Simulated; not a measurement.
Theory: DFT PBE, scalar-relativistic, plane waves, PAW. Settings: cutoff 420 eV, Γ-centred meshes spaced at most about 0.3 Å⁻¹, and about 0.25 Å⁻¹ or finer for metals (2π included), Gaussian smearing. No spin polarisation in the final relaxations.

Temperature and zero-point effects are left out.

Compare these two cells of Be₃TeSe₂, each relaxed at this level.

A.

Space group P4mm (No. 99). a = 4.595 Å, b = 4.595 Å, c = 5.406 Å, α = 90.00°, β = 90.00°, γ = 90.00°
| atom | site | symmetry | x | y | z |
| --- | --- | --- | --- | --- | --- |
| Be | 2c | 2mm. | 0.5000 | 0.0000 | 0.3449 |
| Be | 1b | 4mm | 0.5000 | 0.5000 | 0.5629 |
| Te | 1b | 4mm | 0.5000 | 0.5000 | 0.1198 |
| Se | 1a | 4mm | 0.0000 | 0.0000 | 0.0732 |
| Se | 1a | 4mm | 0.0000 | 0.0000 | 0.5671 |

B.

Space group P-3m1 (No. 164). a = 6.168 Å, b = 6.168 Å, c = 3.850 Å, α = 90.00°, β = 90.00°, γ = 120.00°
```json
{"atom": "Be", "site": "3e", "symmetry": ".2/m.", "x": "0.0000", "y": "0.5000", "z": "0.0000"}
{"atom": "Te", "site": "1b", "symmetry": "-3m.", "x": "0.0000", "y": "0.0000", "z": "0.5000"}
{"atom": "Se", "site": "2d", "symmetry": "3m.", "x": "0.3333", "y": "0.6667", "z": "0.7102"}
```

Question: Which form is favoured at zero pressure, and by what margin per atom?

Answer: B is lower, by 0.35 eV/atom. A has space group P4mm (No. 99), 19.0 Å³/atom and no gap on its mesh; B has space group P-3m1 (No. 164), 21.1 Å³/atom and no gap. Counting Se or Te atoms around Be (for each partner element, those within 1.25 times its shortest distance or 1.15 times the sum of covalent radii, where it is the nearest in units of that sum or under 1.3; a slash parts the counts of unlike sites), A has Be 1/6 and B has Be 2. Even the lower one lies +0.17 eV/atom against the reference forms of the elements (uncorrected), so neither is stable at this level. In A, Be on a site of symmetry 2mm has 2 Be at 2.58 Å, 4 Se at 2.59–2.73 Å, 2 Te at 2.60 Å and 4 Be at 3.25 Å; Te is surrounded by 1 Be at 2.40 Å, 4 Be at 2.60 Å, 1 Be at 3.01 Å and 4 Se at 3.26 Å; around Se on its first site lie 2 Se at 2.67–2.74 Å, 4 Be at 2.73 Å and 4 Te at 3.26 Å; 2 more sites not described. In B, Be has 2 Se at 2.10 Å, 4 Be at 3.08 Å, 2 Se at 3.26 Å and 4 Te at 3.64 Å; around Te lie 12 Be at 3.64 Å, 6 Se at 3.65 Å and 2 Te at 3.85 Å; around Se lie 3 Be at 2.10 Å, 3 Be at 3.26 Å and 3 Te at 3.65 Å. Both come from invented guesses. A third cell relaxed alike, in P3m1, lies 147 meV/atom below the lower of the two.

Weakly bound directions are ill-defined at this level, which has no dispersion term (P-3m1), and this can change margins and order among such cells. These runs have no spin–orbit coupling, which can matter for Te. Cells relaxed within their symmetry can be saddle points.

Timing: 3 of the runs behind this (PBE cell relaxation; inputs of 6 atoms) needed 55 s to 2.5 min of wall time each, on one thread of Intel Xeon Platinum 8223CL (Skylake/Cascade Lake). Launch command: `dft run input.yaml --threads 1 --pin off --max-ram 2560MiB --backend cpu --events-out ev --progress --plain --runs-dir out`. The hosts were shared, and the program was a development build.
